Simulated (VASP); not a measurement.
# Cr in VASP: relaxation of the atoms with LDA

Aim: the relaxation of the atoms of Cr with LDA.

Program: VASP 6.6.1. These are calculated values, not measurements. Logs are shortened: lines on timing, memory, paths and dates and some standing lists are left out, and cuts for length are marked.

## (1) The slab as given

The cell holds a slab with vacuum, 16 atoms: a = 3.967 Å, b = 5.611 Å, c = 30.296 Å, α = 90.00°, β = 90.00°, γ = 90.00°.

The cell was built by a generator and needn't be a form met in nature.

## (2) Relaxation of the atoms, LDA

File INCAR:

```
SYSTEM = Cr
PREC = Accurate ; ENCUT = 520
EDIFF = 1E-7 ; ISMEAR = 1
SIGMA = 0.1 ; LREAL = .False.
LASPH = .True. ; NELM = 120
ALGO = Normal ; ISIF = 2
LWAVE = .False. ; LCHARG = .False.
LDIPOL = .True. ; IDIPOL = 3
DIPOL = 0.5 0.5 0.500 ; GGA = CA
IBRION = 2 ; NSW = 90
EDIFFG = -0.02 ; KPAR = 4
```

File KPOINTS:

```
regular mesh
0
Gamma
  8 6 1
  0 0 0
```

File POSCAR:

```
Cr
1.0
    3.9672366900      0.0000000000      0.0000000000
    0.0000000000      5.6105200000      0.0000000000
    0.0000000000      0.0000000000     30.2956940500
Cr
16
Direct
    1.0000000000      0.7500000000      0.4038206500
    0.5000000000      0.5000000000      0.4038206500
    1.0000000000      0.2500000000      0.4038206500
    0.5000000000      0.0000000000      0.4038206500
    1.0000000000      0.5000000000      0.4679402200
    0.5000000000      0.2500000000      0.4679402200
    1.0000000000      0.0000000000      0.4679402200
    0.5000000000      0.7500000000      0.4679402200
    1.0000000000      0.2500000000      0.5320597800
    0.5000000000      1.0000000000      0.5320597800
    0.0000000000      0.7500000000      0.5320597800
    0.5000000000      0.5000000000      0.5320597800
    1.0000000000      0.0000000000      0.5961793500
    0.5000000000      0.7500000000      0.5961793500
    0.0000000000      0.5000000000      0.5961793500
    0.5000000000      0.2500000000      0.5961793500
```

Potentials or basis: VASP PAW LDA potentials, release 64 (Cr_pv).

Launch:

```bash
$ cat potpaw_LDA.64/Cr_pv/POTCAR > POTCAR
$ mpirun -np 4 vasp_std > vasp.out
```

OUTCAR:

```text
SYSTEM = Cr
   PREC = Accurate
   ENCUT = 520
   EDIFF = 1E-7
   ISMEAR = 1
   LREAL = .False.
   LASPH = .True.
   NELM = 120
   ISIF = 2
   GGA = CA
   IBRION = 2
   NSW = 90
   EDIFFG = -0.02

 ion  position               nearest neighbor table
   1  0.000  0.750  0.404-   5 2.40   7 2.40   2 2.43   4 2.43   2 2.43   4 2.43   8 2.78   8 2.78
                             3 2.81   3 2.81
   2  0.500  0.500  0.404-   6 2.40   8 2.40   1 2.43   3 2.43   1 2.43   3 2.43   5 2.78   5 2.78
                             4 2.81   4 2.81
   3  0.000  0.250  0.404-   5 2.40   7 2.40   2 2.43   4 2.43   2 2.43   4 2.43   6 2.78   6 2.78
                             1 2.81   1 2.81
   4  0.500  0.000  0.404-   6 2.40   8 2.40   1 2.43   3 2.43   1 2.43   3 2.43   7 2.78   7 2.78
                             2 2.81   2 2.81
   5  0.000  0.500  0.468-   9 2.40  11 2.40   1 2.40   3 2.40   6 2.43   8 2.43   6 2.43   8 2.43
                            12 2.78  12 2.78   2 2.78   2 2.78   7 2.81   7 2.81
   6  0.500  0.250  0.468-  10 2.40  12 2.40   2 2.40   4 2.40   5 2.43   7 2.43   5 2.43   7 2.43
                             9 2.78   9 2.78   3 2.78   3 2.78   8 2.81   8 2.81
   7  0.000  0.000  0.468-   9 2.40  11 2.40   1 2.40   3 2.40   6 2.43   8 2.43   6 2.43   8 2.43
                            10 2.78  10 2.78   4 2.78   4 2.78   5 2.81   5 2.81
   8  0.500  0.750  0.468-  10 2.40  12 2.40   2 2.40   4 2.40   5 2.43   7 2.43   5 2.43   7 2.43
                            11 2.78  11 2.78   1 2.78   1 2.78   6 2.81   6 2.81
   9  0.000  0.250  0.532-   5 2.40   7 2.40  13 2.40  15 2.40  10 2.43  12 2.43  10 2.43  12 2.43
                             6 2.78   6 2.78  16 2.78  16 2.78  11 2.81  11 2.81
  10  0.500  0.000  0.532-   6 2.40   8 2.40  14 2.40  16 2.40   9 2.43  11 2.43   9 2.43  11 2.43
                             7 2.78   7 2.78  13 2.78  13 2.78  12 2.81  12 2.81
  11  0.000  0.750  0.532-   5 2.40   7 2.40  13 2.40  15 2.40  10 2.43  12 2.43  10 2.43  12 2.43
                             8 2.78   8 2.78  14 2.78  14 2.78   9 2.81   9 2.81
  12  0.500  0.500  0.532-   6 2.40   8 2.40  14 2.40  16 2.40   9 2.43  11 2.43   9 2.43  11 2.43
                             5 2.78   5 2.78  15 2.78  15 2.78  10 2.81  10 2.81
  13  0.000  0.000  0.596-   9 2.40  11 2.40  14 2.43  16 2.43  14 2.43  16 2.43  10 2.78  10 2.78
                            15 2.81  15 2.81
  14  0.500  0.750  0.596-  10 2.40  12 2.40  13 2.43  15 2.43  13 2.43  15 2.43  11 2.78  11 2.78
                            16 2.81  16 2.81
  15  0.000  0.500  0.596-   9 2.40  11 2.40  14 2.43  16 2.43  14 2.43  16 2.43  12 2.78  12 2.78
                            13 2.81  13 2.81
  16  0.500  0.250  0.596-  10 2.40  12 2.40  13 2.43  15 2.43  13 2.43  15 2.43   9 2.78   9 2.78
                            14 2.81  14 2.81

  LATTYP: Found a simple orthorhombic cell.
 ALAT       =     3.9672366900
 B/A-ratio  =     1.4142135795
 C/A-ratio  =     7.6364725418

  Lattice vectors:

 A1 = (   3.9672366900,   0.0000000000,   0.0000000000)
 A2 = (   0.0000000000,   5.6105200000,   0.0000000000)
 A3 = (   0.0000000000,   0.0000000000,  30.2956940500)

Analysis of symmetry for initial positions (statically):
=====================================================================
 Subroutine PRICEL returns following result:

  LATTYP: Found a base centered orthorhombic cell.
 ALAT       =     2.8052600000
 B/A-ratio  =     1.4142135453
 C/A-ratio  =    10.7996029067

  Lattice vectors:

 A1 = (  -1.9836183450,  -1.4026300000,   0.0000000000)
 A2 = (   1.9836183450,  -1.4026300000,   0.0000000000)
 A3 = (   0.0000000000,   0.0000000000,  30.2956940500)

   4 primitive cells build up your supercell.

 Routine SETGRP: Setting up the symmetry group for a
 simple orthorhombic supercell.

 Subroutine GETGRP returns: Found  8 space group operations
 (whereof  4 operations were pure point group operations)
 out of a pool of  8 trial point group operations.

The static configuration has the point symmetry C_2v.
 The point group associated with its full space group is D_2h.

Analysis of symmetry for dynamics (positions and initial velocities):
=====================================================================
 Subroutine PRICEL returns following result:

  LATTYP: Found a base centered orthorhombic cell.
 ALAT       =     2.8052600000
 B/A-ratio  =     1.4142135453
 C/A-ratio  =    10.7996029067

  Lattice vectors:

 A1 = (  -1.9836183450,  -1.4026300000,   0.0000000000)
 A2 = (   1.9836183450,  -1.4026300000,   0.0000000000)
 A3 = (   0.0000000000,   0.0000000000,  30.2956940500)

[... 92 lines left out ...]
   number of dos      NEDOS =    301   number of ions     NIONS =     16
   total plane-waves  NPLWV = 302400
   dimension x,y,z NGX =    30 NGY =   42 NGZ =  240
   dimension x,y,z NGXF=    60 NGYF=   84 NGZF=  480
   ions per type =              16
   NGX,Y,Z   is equivalent  to a cutoff of  12.57, 12.45, 13.17 a.u.
   NGXF,Y,Z  is equivalent  to a cutoff of  25.14, 24.89, 26.34 a.u.
 SYSTEM =  Cr
   PREC   = accura    normal or accurate (medium, high low for compatibility)
   ISTART =      0    job   : 0-new  1-cont  2-samecut
   ICHARG =      2    charge: 1-file 2-atom 10-const
   ISPIN  =      1    spin polarized calculation?
   LNONCOLLINEAR =      F non collinear calculations
   LSORBIT =      F    spin-orbit coupling
   LASPH  =      T    aspherical Exc in radial PAW
   ENCUT  =  520.0 eV  38.22 Ry    6.18 a.u.   7.38 10.43 56.33*2*pi/ulx,y,z
   NELM   =    120;   NELMIN=  2; NELMDL= -5     # of ELM steps
   EDIFF  = 0.1E-06   stopping-criterion for ELM
   LREAL  =      F    real-space projection
   EDIFFG = -.2E-01   stopping-criterion for IOM
   NSW    =     90    number of steps for IOM
   IBRION =      2    ionic relax: 0-MD 1-quasi-New 2-CG
   NFREE  =      1    steps in history (QN), initial steepest desc. (CG)
   ISIF   =      2    stress and relaxation
   ISYM   =      2    0-nonsym 1-usesym 2-fastsym
   POTIM  = 0.5000    time-step for ionic-motion
   TEBEG  =    0.0;   TEEND  =   0.0 temperature during run
   PSTRESS=    0.0 pullay stress
   NELECT =     192.0000    total number of electrons
   NUPDOWN=      -1.0000    fix difference up-down
   EMIN   =  10.00;   EMAX   =-10.00  energy-range for DOS
   EFERMI =   0.00;   METHOD = LEGACY
   ISMEAR =     1;   SIGMA  =   0.10  broadening in eV -4-tet -1-fermi 0-gaus
   EFERMI_NEDOS =   21; number of points for ismear=-14 and -15
   IALGO  =     38    algorithm
   IMIX   =      4    mixing-type and parameters
     AMIX     =   0.40;   BMIX     =  1.00
     AMIX_MAG =   1.60;   BMIX_MAG =  1.00
  volume/ion in A,a.u.               =      42.15       284.41
  Fermi-wavevector in a.u.,A,eV,Ry     =   1.077005  2.035245 15.781949  1.159941
  Thomas-Fermi vector in A             =   2.212905
   LORBIT       =      0    0 simple, 1 ext, 2 COOP (PROOUT), +10 PAW based schemes
   GGA     = CA    functional components
   LHFCALC =     F    Hartree Fock is set to
   AEXX    =    0.0000 exact exchange contribution
   IVDW    =     0    specifies the selected vdW correction
   LEPSILON=     F    determine dielectric tensor
   LRPA    =     F    only Hartree local field effects (RPA)
 conjugate gradient relaxation of ions
 non-spin polarized calculation
 Methfessel and Paxton  Order N= 1 SIGMA  =   0.10
  energy-cutoff  :      520.00
  volume of cell :      674.33
 maximum number of plane-waves:     18211
 NGX is ok and might be reduce to    30
   NGX = 15   NGY = 21   NGZ =113

--------------------------------------- Ionic step        1  -------------------------------------------

 number of electron     192.0000130 magnetization

 Free energy of the ion-electron system (eV)
  ---------------------------------------------------
  ext. energy  EPLUGINS =         0.00000000
  ---------------------------------------------------
  free energy    TOTEN  =      -159.54078307 eV

  energy without entropy =     -159.54230579  energy(sigma->0) =     -159.54129064

------------------------ aborting loop because EDIFF is reached ----------------------------------------

  FORCE on cell =-STRESS in cart. coord.  units (eV):
  Direction    XX          YY          ZZ          XY          YZ          ZX
  --------------------------------------------------------------------------------------
  -------------------------------------------------------------------------------------
  Total      -15.2279223    -17.5184452     -4.3671049      0.0000000      0.0000000      0.0000000
  in kB      -36.1808781    -41.6230603    -10.3760505      0.0000000      0.0000000      0.0000000
  external PRESSURE =     -29.3933296 kB  Pullay stress =       0.0000000 kB
[... 131 lines left out ...]
  FREE ENERGIE OF THE ION-ELECTRON SYSTEM (eV)
  ---------------------------------------------------
  free  energy   TOTEN  =      -159.6249131163 eV

  energy  without entropy=     -159.6232050203  energy(sigma->0) =     -159.62434375

 dipolmoment           0.000000      0.000000      0.000000 electrons x Angstroem

--------------------------------------- Ionic step        4  -------------------------------------------

 number of electron     192.0000085 magnetization

------------------------ aborting loop because EDIFF is reached ----------------------------------------
[... 45 lines left out ...]
--------------------------------------- Ionic step        5  -------------------------------------------

 number of electron     192.0000177 magnetization

 dipolmoment           0.000000      0.000000     -0.000000 electrons x Angstroem

 Free energy of the ion-electron system (eV)
  ---------------------------------------------------
  ext. energy  EPLUGINS =         0.00000000
  ---------------------------------------------------
  free energy    TOTEN  =      -159.63486959 eV

  energy without entropy =     -159.63599329  energy(sigma->0) =     -159.63524416

 E-fermi :  -0.6988     XC(G=0):  -4.4465

 val. band max:       -0.7120411878   @ k =   0.0000   0.3333   0.0000
 cond. band min:      -0.6973007666   @ k =   0.2500   0.0000   0.0000
 fundamental gap:      0.0147404212
 Fermi energy:        -0.6987759474

 k-point     1 :       0.0000    0.0000    0.0000
  band No.  band energies     occupation
      1     -44.1047      2.00000
      2     -44.0439      2.00000
      3     -43.9476      2.00000
      4     -43.8958      2.00000
      5     -43.8958      2.00000
      6     -43.8818      2.00000
[... 2209 lines left out ...]
    107       0.0957     -0.00000
    108       0.0957     -0.00000
 [bands above 108 left out]

------------------------ aborting loop because EDIFF is reached ----------------------------------------

 vacuum level on the upper side and lower side of the slab       (xc-potential included)        -0.067        -0.067

  FORCE on cell =-STRESS in cart. coord.  units (eV):
  Direction    XX          YY          ZZ          XY          YZ          ZX
  --------------------------------------------------------------------------------------
  -------------------------------------------------------------------------------------
  Total      -10.9741516    -15.6920401     -0.2310290      0.0000000      0.0000000      0.0000000
  in kB      -26.0741048    -37.2836016     -0.5489147      0.0000000      0.0000000      0.0000000
  external PRESSURE =     -21.3022070 kB  Pullay stress =       0.0000000 kB
[... 31 lines left out ...]
  FREE ENERGIE OF THE ION-ELECTRON SYSTEM (eV)
  ---------------------------------------------------
  free  energy   TOTEN  =      -159.6348695916 eV

  energy  without entropy=     -159.6359932939  energy(sigma->0) =     -159.63524416

 reached required accuracy - stopping structural energy minimisation

 vacuum level on the upper side and lower side of the slab         4.389         4.389
```

It took 76 min on 4 MPI ranks of Intel Xeon Platinum 8259CL at 2.50GHz (Skylake/Cascade Lake), shared host; peak memory 1.3 GiB.

Results:

```
Free energy                  : -159.6349 eV
Energy gained by relaxing    : 5.9 meV/atom
Ionic steps                  : 5
Largest force after relaxing : 0.013 eV/Å
Band gap on the k mesh       : none (metal or under the smearing width)
```

Forces in eV/Å, atoms in the order of the input:
```
Cr   0.000  0.000  0.002
Cr   0.000  0.000  0.002
Cr   0.000  0.000  0.002
Cr   0.000  0.000  0.002
Cr   0.000  0.000  0.013
Cr   0.000  0.000  0.013
Cr   0.000  0.000  0.013
Cr   0.000  0.000  0.013
Cr   0.000  0.000 -0.013
Cr   0.000  0.000 -0.013
Cr   0.000  0.000 -0.013
Cr   0.000  0.000 -0.013
Cr   0.000  0.000 -0.002
Cr   0.000  0.000 -0.002
Cr   0.000  0.000 -0.002
Cr   0.000  0.000 -0.002
```

The path:
| step | energy change (eV) | largest force (eV/Å) | pressure (GPa) |
| --- | --- | --- | --- |
| 1 | 0.0000 | 0.5566 | -2.94 |
| 2 | -0.0841 | 0.0909 | -2.53 |
| 3 | -0.0841 | 0.0912 | -2.53 |
| 4 | -0.0882 | 0.0695 | -2.43 |
| 5 | -0.0941 | 0.0125 | -2.13 |

Final structure:
```cif
data_structure
_symmetry_space_group_name_H-M 'P 1'
_symmetry_Int_Tables_number 1
_cell_length_a 3.9672
_cell_length_b 5.6105
_cell_length_c 30.2957
_cell_angle_alpha 90.000
_cell_angle_beta 90.000
_cell_angle_gamma 90.000
_cell_volume 674.33
loop_
_atom_site_label
_atom_site_type_symbol
_atom_site_fract_x
_atom_site_fract_y
_atom_site_fract_z
_atom_site_occupancy
Cr1 Cr 0.00000 0.75000 0.40505 1
Cr2 Cr 0.50000 0.50000 0.40505 1
Cr3 Cr 0.00000 0.25000 0.40505 1
Cr4 Cr 0.50000 0.00000 0.40505 1
Cr5 Cr 0.00000 0.50000 0.46734 1
Cr6 Cr 0.50000 0.25000 0.46734 1
Cr7 Cr 0.00000 0.00000 0.46734 1
Cr8 Cr 0.50000 0.75000 0.46734 1
Cr9 Cr 0.00000 0.25000 0.53266 1
Cr10 Cr 0.50000 0.00000 0.53266 1
Cr11 Cr 0.00000 0.75000 0.53266 1
Cr12 Cr 0.50000 0.50000 0.53266 1
Cr13 Cr 0.00000 0.00000 0.59495 1
Cr14 Cr 0.50000 0.75000 0.59495 1
Cr15 Cr 0.00000 0.50000 0.59495 1
Cr16 Cr 0.50000 0.25000 0.59495 1
```

Levels at points of the mesh, in eV from the Fermi level:
| k point | band 94 | band 95 | band 96 | band 97 | band 98 | band 99 |
| --- | --- | --- | --- | --- | --- | --- |
| (0.00, 0.00, 0.00) | -0.61 | -0.61 | 0.03 | 0.15 | 0.36 | 0.36 |
| (0.50, 0.00, 0.00) | -0.24 | 0.02 | 0.02 | 0.19 | 0.19 | 0.38 |
| (0.00, 0.50, 0.00) | -0.29 | -0.04 | -0.04 | 0.19 | 0.19 | 0.32 |
| (0.50, 0.50, 0.00) | -0.99 | -0.99 | -0.99 | 0.54 | 0.54 | 0.54 |

Caveat: the run has no spin polarisation. Spin polarisation is off, so any magnetic state and its effect on volume and gap are missing.
